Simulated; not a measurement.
Trial structure of H₂Se, not yet relaxed:

```xyz
3
Lattice="2.9246 0.0000 0.0000 -1.4623 2.5328 0.0000 0.0000 0.0000 4.8640" Properties=species:S:1:pos:R:3 pbc="T T T"
H     1.4623    0.8443    1.4042
H     0.0000    0.0000    3.7480
Se    0.0000    1.6885    0.1203
```

Level of theory: DFT PBE+D3(BJ), scalar-relativistic, plane waves, PAW. Cutoff 420 eV; k points 6×6×4 on the computed 3-atom cell (Γ-centred); Gaussian smearing, width 0.10 eV; no spin polarisation.

The zero of energy is the elements' standard structures at the same level (H₂ as a molecule); no fitted shifts are applied.

Task: How far from equilibrium is it?

Result: The pressure is 3.3 GPa (the mean over three directions, positive in compression), the largest force is 0.48 eV/Å, and the energy is +1.15 eV/atom against the elements. The shortest distance is 2.09 Å.

Task: How much does it gain on relaxing, and where does it end?

Result: Relaxing gains about 0.52 eV/atom (the start's value is from the coarse mesh, so the gain is rough) in 13 ionic steps and ends at +0.64 eV/atom on the finer mesh. The symmetry goes from P3m1 (No. 156) to P-3m1 (No. 164). The volume per atom stays near 12.0 Å³. The shortest distance goes from 2.09 Å (H–Se) to 1.96 Å (H–Se). Conventional cell: a = 3.258 Å, c = 3.910 Å. Around H lie 3 Se at 1.96 Å and 3 H at 2.20 Å; around Se lie 6 H at 1.96 Å.

The last run used an 18×18×12 mesh (in the run's order of axes) for its 3-atom cell and Gaussian smearing of 0.10 eV. With hydrogen, zero-point motion can shift formation energies by some tens of meV/atom. The relaxation can't lower the symmetry of the start. A structure relaxed within its symmetry needn't be a true minimum. Another cell of H2Se relaxed alike, in Cmmm, lies 0.55 eV/atom lower, so this cell isn't the stable form at this level.

Wall times with 3 atoms in the input, where recorded: PBE+D3(BJ) single point, 3.1 s; PBE+D3(BJ) cell relaxation (3 runs), 26 s to 2.2 min each. They ran on one thread of Intel Xeon at 2.5 GHz (Skylake/Cascade Lake). Launch command: `dft run input.yaml --threads 1 --pin off --max-ram 2560MiB --backend cpu --events-out ev --progress --plain --runs-dir out`. Each time covers all that its run computed. The hosts were shared with other jobs. The program was a development build.
